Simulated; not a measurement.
The calculation used DFT PBE, scalar-relativistic, plane waves, PAW. Cutoff 420 eV, Γ-centred meshes of about 0.25 Å⁻¹ or finer for metals and 0.3 Å⁻¹ for insulators (2π included), Gaussian smearing. These runs have no spin polarisation.

Temperature and zero-point effects are left out.

Compare these two cells of Ru2S3, each relaxed at this level.

A.

```yaml
crystal:
  lattice:
    - [3.56388, 0.00000, 0.00000]
    - [-1.78194, 3.08641, 0.00000]
    - [0.00000, 0.00000, 7.43727]
  atoms:
    - { symbol: Ru, position: [0.00000, 0.00000, 0.29791] }
    - { symbol: Ru, position: [0.00000, 0.00000, 0.70209] }
    - { symbol: S, position: [0.66667, 0.33333, 0.16605] }
    - { symbol: S, position: [0.66667, 0.33333, 0.83395] }
    - { symbol: S, position: [0.33333, 0.66667, 0.50000] }
```

B.

```yaml
crystal:
  lattice:
    - [4.02818, 0.00000, 0.00000]
    - [0.00000, 4.02818, 0.00000]
    - [0.00000, 0.00000, 7.23596]
  atoms:
    - { symbol: Ru, position: [0.50000, 0.00000, 0.06847] }
    - { symbol: Ru, position: [0.00000, 0.50000, 0.06847] }
    - { symbol: S, position: [0.00000, 0.00000, 0.91660] }
    - { symbol: S, position: [0.50000, 0.50000, 0.86206] }
    - { symbol: S, position: [0.50000, 0.50000, 0.27261] }
```

Problem. Which form is favoured at zero pressure, and by what margin per atom?

Solution. A is lower, by 114 meV/atom. A has space group P-6m2 (No. 187), 16.4 Å³/atom and no gap on its mesh; B has space group P4mm (No. 99), 23.5 Å³/atom and no gap. Counting S atoms around Ru (those within 1.25 times the shortest such distance or 1.15 times the sum of covalent radii; a plus sign parts nearer from farther groups), A has Ru 3+3 and B has Ru 6. In A, around Ru lie 3 S at 2.28 Å, 3 S at 2.55 Å and 1 Ru at 3.01 Å; around S on a site of symmetry 3m lie 3 Ru at 2.28 Å and 1 S at 2.47 Å; S on a site of symmetry -6m2 has 6 Ru at 2.55 Å. In B, around Ru lie 2 S at 2.29 Å, 4 S at 2.50–2.51 Å and 4 Ru at 2.85 Å; S on its first site is surrounded by 4 Ru at 2.29 Å and 4 S at 2.88 Å; around S on its second site lie 4 Ru at 2.51 Å and 5 S at 2.88–2.97 Å; 1 more site not described. Both come from trial cells of a structure search.

No dispersion correction is applied, so the spacing and binding between layers, chains or molecules are poorly described (P4mm), and this can change margins and order among such cells. Trial moments fell under 0.15 μB along the way in P-6m2 and P4mm; another start might hold them. With atoms moved at random, A came back. B had no clear such test and can be a saddle point.

Wall times, where recorded: PBE cell relaxation (4 runs, 5 atoms), 65 s to 3.9 min each on one thread; PBE phonon run, 3.3 min on 3 threads. They ran on Arm Neoverse V1. Launch command of the longest: `dft run input.yaml --threads 1 --pin off --max-ram 2560MiB --backend cpu --events-out ev --progress --plain --runs-dir out`. This isn't a like-for-like benchmark. The hosts were shared with other jobs. The program was a development build.
